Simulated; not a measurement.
Input

```yaml
crystal:
  lattice:
    - [0.0, 2.0190120703, 2.0190120703]
    - [2.0190120703, 0.0, 2.0190120703]
    - [2.0190120703, 2.0190120703, 0.0]
  atoms:
    - { symbol: W, position: [0.0, 0.0, 0.0] }
hamiltonian:
  xc: pbe
  pseudopotentials:
    kind: paw_fr
    paw:
      W: "pseudopotentials/W.paw"
basis:
  ecutwfc: 420
  fft_grid_basis: typed
kpoints:
  mp_grid: { grid: [13, 13, 13], shift: [0, 0, 0] }
magnetization:
  noncollinear: true
  spin_orbit: true
scf:
  occupations: { method: fermi_dirac, width: 0.1 }
```

Terminal output

```
Engine: dft, x86_64-unknown-linux-gnu
Pseudopotentials: kind: paw_fr
Pseudopotential: W, paw_fr, valence charge 14, recommended cutoff 420 eV (normal) 
Functional definition: PBE
  parameter kappa = 0.804
  parameter beta = 0.06672455060314922
  exchange = pbe_x(kappa = kappa, mu = beta*pi^2/3)
  correlation = pbe_c(beta = beta)
non-collinear run that drives no moment, with spin-orbit: no starting moment large enough to seed its density (crystal.atoms[].spin), no starting occupations that ask for one, no magnetisation constraint and no magnetic field, so the semilocal B_xc is pinned to zero
Crystal: 1 atoms, lattice volume = 16.461 Å³
Basis set: ecut = 420 eV, 331 PW (Γ)
Bands: 22, of which v1, the nominal top of the filled ones, is band 14 counted from 1 (13 counted from 0)
Symmetry: 48 space group operations + 48 with time reversal
Magnetic group: BNS 225.117 (UNI 1619), of the structure as read, at distance tolerance 2.5e-5 Å
k-points: 84 of 2197
Projection manifold: j_resolved (fully-relativistic pseudo-atomic orbitals)
Non-local potential: W, projectors of the file, l = 0: 3, l = 1: 4, l = 2: 4, l = 3: 2
PAW form: soft (Blöchl's): semilocal exchange-correlation on the pseudo side does not see the compensation charge
PAW one-centre angular grid: W, 590 points (default); XC on 64 Gauss nodes
Initial density: superposition of atomic densities (chi_scale 0.1, normalization cell)
Initial wavefunctions: pseudopotential atomic-orbital guess
Functional: x = pbe(κ = 0.804, μ = 0.2195149727645171), c = pbe(β = 0.06672455060314922)
SCF iter   1: F=—  HF=-10409.222150 eV  |F-HF|=—  |Δ(HF+E_count)|=         —  Δρ=5.71e-2  dr2=4.85e-1  dr2_m=0.00e0 (ungated)  ethr=3.10e-3  |M|=0.00e0 ∫|m|=0.00e0 μB  |m|>n=0.0e0 m-floor=0.0e0 τ_xc=0.0e0  β_m=0.30  ⟨swp⟩=6.0  Hψ=4759  notcnv=0  defer=8
SCF iter   2: F=—  HF=-10409.089768 eV  |F-HF|=—  |Δ(HF+E_count)|=   1.32e-1  Δρ=3.34e-2  dr2=1.38e-1  dr2_m=0.00e0 (ungated)  ethr=3.10e-3  |M|=0.00e0 ∫|m|=0.00e0 μB  |m|>n=0.0e0 m-floor=0.0e0 τ_xc=0.0e0  β_m=0.47  ⟨swp⟩=2.1  Hψ=1512  notcnv=0  defer=122
SCF iter   3: F=—  HF=-10409.052893 eV  |F-HF|=—  |Δ(HF+E_count)|=   3.69e-2  Δρ=7.79e-3  dr2=3.69e-3  dr2_m=0.00e0 (ungated)  ethr=9.84e-4  |M|=0.00e0 ∫|m|=0.00e0 μB  |m|>n=0.0e0 m-floor=0.0e0 τ_xc=0.0e0  β_m=0.68  ⟨swp⟩=2.9  Hψ=1617  notcnv=0  defer=124
SCF iter   4: F=—  HF=-10409.053137 eV  |F-HF|=—  |Δ(HF+E_count)|=   2.43e-4  Δρ=7.43e-4  dr2=9.41e-5  dr2_m=0.00e0 (ungated)  ethr=2.63e-5  |M|=0.00e0 ∫|m|=0.00e0 μB  |m|>n=0.0e0 m-floor=0.0e0 τ_xc=0.0e0  β_m=0.72  ⟨swp⟩=2.2  Hψ=1498  notcnv=0  defer=124
SCF iter   5: F=—  HF=-10409.053100 eV  |F-HF|=—  |Δ(HF+E_count)|=   3.72e-5  Δρ=7.93e-5  dr2=2.38e-7  dr2_m=0.00e0 (ungated)  ethr=6.72e-7  |M|=0.00e0 ∫|m|=0.00e0 μB  |m|>n=0.0e0 m-floor=0.0e0 τ_xc=0.0e0  β_m=0.84  ⟨swp⟩=2.1  Hψ=1400  notcnv=0  defer=124
SCF iter   6: F=-10409.053100 eV  HF=-10409.053100 eV  |F-HF|=2.76e-10  |Δ(HF+E_count)|=   1.48e-7  Δρ=3.47e-6  dr2=1.23e-9  dr2_m=0.00e0 (ungated)  ethr=7.14e-10  |M|=0.00e0 ∫|m|=0.00e0 μB  |m|>n=0.0e0 m-floor=0.0e0 τ_xc=0.0e0  ⟨swp⟩=2.2  Hψ=1875  notcnv=0
SCF 1 converged in 6 iterations: F = -10409.053100 eV  dr2 = 1.23e-9
SCF converged after 6 iterations
Magnetization: |M| = 0.0000 μB,  M = (+0.0000, +0.0000, +0.0000) μB
Absolute magnetization: 0.0000 μB (∫|m|)
  site 0: m = (+0.0000, +0.0000, +0.0000) μB, |m| = 0.0000 μB  (R = 1.18 Å)
Free energy (F): -10409.053100 eV
Harris-Foulkes:  -10409.053100 eV  (|F-HF|=2.76e-10)
Internal energy: -10409.017821 eV  (E = F + TS)
E sigma→0 (E₀):  -10409.035460 eV
Entropy (-TS):   -0.035279 eV (-35.279 meV/atom)
Fermi energy:    21.255464 eV
--- Per-component energies (eV) ---
  E_band       = -95.794772
  E_kinetic    = 448.860270
  E_local      = -625.734571  (includes V_loc(G=0)·N_el)
  E_nonlocal   = -3.903516
  E_hartree    = 223.355425
  E_xc         = -266.111747
  E_vxc        = -237.998058  (∫ρ·V_xc dr)
  E_paw        = -8583.215328  (= ΣΔE_a)
  E_vpaw       = -123.730436  (= ΣTr[D̂ρ^β])
  E_aug_tail   = -0.000057  (compensation charges beyond the density's cutoff)
  E_ewald      = -1602.268298
  E_smearing   = -0.035279  (= −TS)
  E_closure    = 0.000000  (closes the sum)
  Σ components = -10409.053100   (vs F -10409.053100, Δ=0.00e0)
```

Time and hardware: the run behind this took 5.7 s (wall time) on one thread (processor not recorded). The program was a development build.
